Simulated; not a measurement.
## Lattice vibrations of TbAs at Γ

All numbers below come from an electronic-structure code, DFT PBE, scalar-relativistic, plane waves, PAW, and for the lanthanide a 4f-in-core norm-conserving potential. Plane waves to 690 eV; Γ-centred k mesh 16×16×16; Gaussian smearing of 0.10 eV. No spin polarisation. Phonons by linear response, acoustic sum rule imposed.

The cell, relaxed at this level:
```xyz
2
Lattice="0.0000 2.9219 2.9219 2.9219 0.0000 2.9219 2.9219 2.9219 0.0000" Properties=species:S:1:pos:R:3 pbc="T T T"
Tb    0.0000    0.0000    0.0000
As    2.9219    2.9219    2.9219
```

The cell has the rock salt type, in a space group that the part of the Crystallography Open Database at hand lists for this formula; it was reached from a generator's guess. In a metal, frequencies depend on the k mesh and the smearing, soft modes most.

**Question.** Is this structure stable against zone-centre distortions?

**Answer.** Yes, at Γ: no optical mode is imaginary. Strains and other wave vectors aren't tested by this run.

**Question.** List the optical modes at Γ (i marks imaginary ones).

**Answer.**
| frequency (cm⁻¹) | degeneracy |
| --- | --- |
| 159 | 3 |

The lanthanide is trivalent by construction, without f bands, f moments or other valences.

Time and hardware: the PBE phonon run behind this took 56 s on 3 threads of Arm Neoverse V1, with a peak memory of 1.8 GiB. Launch command: `dft run input.yaml --threads 3 --pin off --max-ram 8448MiB --backend cpu --events-out ev --progress --plain --runs-dir out`. The host was shared, and the program was a development build.
